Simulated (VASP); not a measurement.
# MnO₂: DFT+U run

MnO₂, P-3m1 (no. 164), 6 atoms in the cell. PBE, DFT+U; PAW potentials Mn_pv, O (PBE set).

U: 6 eV on Mn d; Moments started: antiparallel; LDAUTYPE: 2.

## Input

INCAR:
```
ALGO = Normal
AMIX = 0.2
AMIX_MAG = 0.8
BMIX = 1E-4
BMIX_MAG = 1E-4
EDIFF = 1E-6
ENCUT = 700
GGA = PE
ISIF = 2
ISMEAR = 0
ISPIN = 2
LASPH = True
LCHARG = False
LDAU = True
LDAUJ = 0 0
LDAUL = 2 -1
LDAUPRINT = 1
LDAUTYPE = 2
LDAUU = 6 0
LMAXMIX = 4
LORBIT = 11
LREAL = False
LWAVE = False
MAGMOM = 5 -5 0 0 0 0
NELM = 200
PREC = Accurate
SIGMA = 0.05
```

KPOINTS:
```
Automatic mesh
0
Gamma
  11 7 7
  0 0 0
```

POSCAR:
```
MnO2
1.0
   -2.8565781804      0.0000000000      0.0000000000
    0.0000000000      0.0000000000     -4.6013740589
    0.0000000000     -4.9477385444      0.0000000000
Mn O
2 4
Direct
    0.5000000000      0.5000000000      0.5000000000
    0.0000000000      0.5000000000      0.0000000000
    0.5000000000      0.2937074300      0.1666666667
    0.0000000000      0.2937074300      0.6666666667
    0.0000000000      0.7062925700      0.3333333334
    0.5000000000      0.7062925700      0.8333333334
```

Commands:
```
cat potpaw_PBE.64/Mn_pv/POTCAR potpaw_PBE.64/O/POTCAR > POTCAR
mpirun -np 4 vasp_std > vasp.out
```

## Result

- Gap (eV): 1.94
- Largest site moment (muB): 3.22

The moments started antiparallel.

Limits: The series keep one set of starting moments; the moments are antiparallel here, which needn't be the real order.

VASP 6.6.1 took 123 s on 4 cores (Intel Xeon 6975P-C (Granite Rapids)), a shared host.
